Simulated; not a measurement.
All numbers below come from DFT PBE, scalar-relativistic, plane waves, PAW. Settings: cutoff 420 eV, Γ-centred meshes spaced at most about 0.3 Å⁻¹, and about 0.25 Å⁻¹ or finer for metals (2π included), Gaussian smearing. No spin polarisation.

Each guess is relaxed in cell and atoms at zero pressure, on a coarse mesh first where it starts far from rest and then on a converged one. The steps can't lower the symmetry of the start, but it can rise. Energies are static (0 K, no zero-point motion).

Two unrelaxed guesses for AlGa₂Sb₃:

A.

Space group P3m1 (No. 156). a = 4.070 Å, b = 4.070 Å, c = 9.969 Å, α = 90.00°, β = 90.00°, γ = 120.00°
| atom | site | symmetry | x | y | z |
| --- | --- | --- | --- | --- | --- |
| Al | 1a | 3m. | 0.0000 | 0.0000 | 0.0000 |
| Ga | 1c | 3m. | 0.6667 | 0.3333 | 0.3333 |
| Ga | 1b | 3m. | 0.3333 | 0.6667 | 0.6667 |
| Sb | 1c | 3m. | 0.6667 | 0.3333 | 0.0833 |
| Sb | 1b | 3m. | 0.3333 | 0.6667 | 0.4167 |
| Sb | 1a | 3m. | 0.0000 | 0.0000 | 0.7500 |

B.

Space group P4mm (No. 99). a = 3.675 Å, b = 3.675 Å, c = 7.241 Å, α = 90.00°, β = 90.00°, γ = 90.00°
```
atom  site  symmetry       x       y       z
  Al    1a       4mm  0.0000  0.0000  0.0464
  Ga    2c      2mm. 0.5000  0.0000  0.0552
  Sb    1b       4mm  0.5000  0.5000  0.9549
  Sb    1b       4mm  0.5000  0.5000  0.7426
  Sb    1a       4mm  0.0000  0.0000  0.6066
```

Task: Which guess leads to the lower structure, and by how much?

Result: A ends lower, by 262 meV/atom. A: P3m1 at 23.8 Å³/atom → P3m1 at 30.1 Å³/atom; B: P4mm at 16.3 Å³/atom → P4mm at 24.8 Å³/atom. Counting Sb atoms around Al and Ga (those within 1.25 times the shortest such distance or 1.15 times the sum of covalent radii, 1.27 where that leaves under three; a plus sign parts nearer from farther groups; the shortest distance is added where it exceeds 1.18 times the sum of covalent radii), the end of A has Al 4, Ga 4 and the end of B has Al 5, Ga 4+2 from 3.2 Å. The end of B holds Sb–Sb nets (shortest 3.06 Å); in the end of A the shortest Sb–Sb distance is 4.39 Å. End of A. Conventional cell: a = 4.397 Å, c = 10.767 Å. Around Al lie 4 Sb at 2.69–2.70 Å; Ga on its first site has 4 Sb at 2.69 Å; Sb on its first site is surrounded by 4 Ga at 2.69 Å; 3 more sites not described. End of B. Conventional cell: a = 4.135 Å, c = 8.692 Å. Al is surrounded by 5 Sb at 2.80–2.93 Å and 4 Ga at 3.26 Å; around Ga lie 4 Ga at 2.92 Å, 4 Sb at 3.17–3.22 Å, 2 Al at 3.26 Å and 2 Sb at 3.95 Å; around Sb on its first site lie 4 Al at 2.93 Å and 4 Ga at 3.17 Å; 2 more sites not described.

Cells without such a test can be saddle points. Shaken at random and relaxed again, the end of A came back. Spin–orbit coupling, which can matter for Sb, is left out.
